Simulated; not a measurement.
This is a single-point calculation with a PAW code on fluorite WS2; the level of theory is r2SCAN. The cell was relaxed beforehand with r2SCAN.

The input:
```yaml
crystal:
  lattice:
    - [0.0, 2.9311595609, 2.9311595609]
    - [2.9311595609, 0.0, 2.9311595609]
    - [2.9311595609, 2.9311595609, 0.0]
  atoms:
    - { symbol: W, position: [0.0, 0.0, 0.0] }
    - { symbol: S, position: [0.25, 0.25, 0.25] }
    - { symbol: S, position: [0.75, 0.75, 0.75] }
kpoints:
  mp_grid: { grid: [8, 8, 8] }
  band_path:
    path:
      - [0.0, 0.0, 0.0]
      - [0.5, 0.0, 0.5]
      - [0.625, 0.25, 0.625]
      - [0.375, 0.375, 0.75]
      - [0.5, 0.5, 0.5]
      - [0.5, 0.25, 0.75]
      - [0.5, 0.2, 0.7]
    npoints: 1
hamiltonian:
  xc: r2scan
scf:
  occupations: { method: fermi_dirac, width: 0.02 }
  n_extra_bands: 4
output:
  forces: true
  stress: true
  eigenvalues: true
```

Run as `dft run input.yaml --threads 2 --pin off --max-ram 2211MiB --backend cpu --events-out ev --progress --plain --runs-dir out`. Wall time 2.7 s on 2 threads of Intel(R) Xeon(R) 6975P-C (Granite Rapids) (shared host), load about 0.7 per core; peak host memory 0.53 GiB.

Task: What does the program print?

Result: What the program printed (shortened):
```
Pseudopotential: W, paw, valence charge 14, recommended cutoff 500 eV (meta_gga)
Pseudopotential: S, paw, valence charge 6, recommended cutoff 500 eV (meta_gga)
Functional definition: r2SCAN
Crystal: 3 atoms, lattice volume = 50.367 Å³
Basis set: ecut = 500 eV, 1243 PW (Γ)
Bands: 17, of which v1, the nominal top of the filled ones, is band 13 counted from 1 (12 counted from 0)
Symmetry: 48 space group operations
Space group: Fm-3m (ITA 225)
k-points: 29 of 512
preconditioner: auto → LDOS  [metal: Δε(μ)=0.016 eV  σ=0.020 eV  ℏωp=22.2 eV  β→1.0]
Free energy (F): -12208.881983 eV
Internal energy: -12208.874615 eV  (E = F + TS)
E sigma→0 (E₀):  -12208.878299 eV
Entropy (-TS):   -0.007368 eV (-2.456 meV/atom)
Fermi energy:    12.659245 eV
--- Per-component energies (eV) ---
  E_band       = -171.258082
  E_kinetic    = 666.401812
  E_local      = -1178.619018
  E_nonlocal   = 59.140662
  E_hartree    = 426.002090
  E_xc         = -432.265486
  E_vxc        = -448.460483
  E_paw        = -9812.355009
  E_vpaw       = -143.791026
  E_vtau       = 22.066104
  E_ewald      = -1936.372137
  E_core_change = -0.807482
  E_smearing   = -0.007368
--- Stress (GPa, compression-positive) ---
       -0.001244       0.000000       0.000000
        0.000000      -0.001244       0.000000
        0.000000       0.000000      -0.001244
  P = ⅓ Tr σ = -0.0012 GPa (-0.012 kbar)
```
Only the leading digits can be foreseen; the rest is this run's record.

Levels at the listed points, from bands.tsv (eV from the Fermi energy, bands near the gap, counted from 0):
```tsv
# k_distance	band_8	band_9	band_10	band_11	band_12	band_13	band_14	band_15	band_16
# fermi_ev = 12.659245
# [0, 0, 0] at k_distance = 0.000000
# [0.5, 0, 0.5] at k_distance = 1.071792
# [0.625, 0.25, 0.625] at k_distance = 1.450727
# [0.375, 0.375, 0.75] at k_distance = 2.107063
# [0.5, 0.5, 0.5] at k_distance = 2.763399
# [0.5, 0.25, 0.75] at k_distance = 3.521270
# [0.5, 0.2, 0.7] at k_distance = 3.628449
# levels_relative_to = fermi_ev
0.000	-6.691	-1.006	-1.006	-0.834	-0.834	-0.834	4.964	4.964	4.964
1.072	-5.649	-2.836	-2.836	-1.189	0.283	0.747	2.368	3.900	3.900
1.451	-5.387	-3.637	-2.638	-0.271	-0.012	0.403	2.402	3.503	3.799
2.107	-5.387	-3.637	-2.638	-0.271	-0.012	0.403	2.402	3.503	3.799
2.763	-4.669	-3.427	-3.427	-3.399	-0.397	-0.397	2.156	4.772	4.772
3.521	-4.238	-4.238	-2.759	-0.117	0.368	0.537	2.539	2.539	4.475
3.628	-4.676	-3.800	-2.767	-0.191	0.401	0.483	2.428	2.734	4.422
```
In order the rows are Γ, X, U, K, L, W, W–X (0.20).

r2SCAN gives no gap: the lowest nominally empty band dips 1.23 eV below the top of the last filled one (its bottom at Γ, the top at W–X (0.20 of the way from W)), so the cell is a metal or semimetal at this level. The mean stress is close to zero (0.00 GPa).

No spin polarisation and no zero-point or thermal motion; the cell was built from a prototype and may be hypothetical.

Spin-orbit coupling is left out, which matters wherever the heavy atoms make up the band edges.

Where bands overlap, v1 and c1 are numbered by the electron count and aren't everywhere filled or empty.
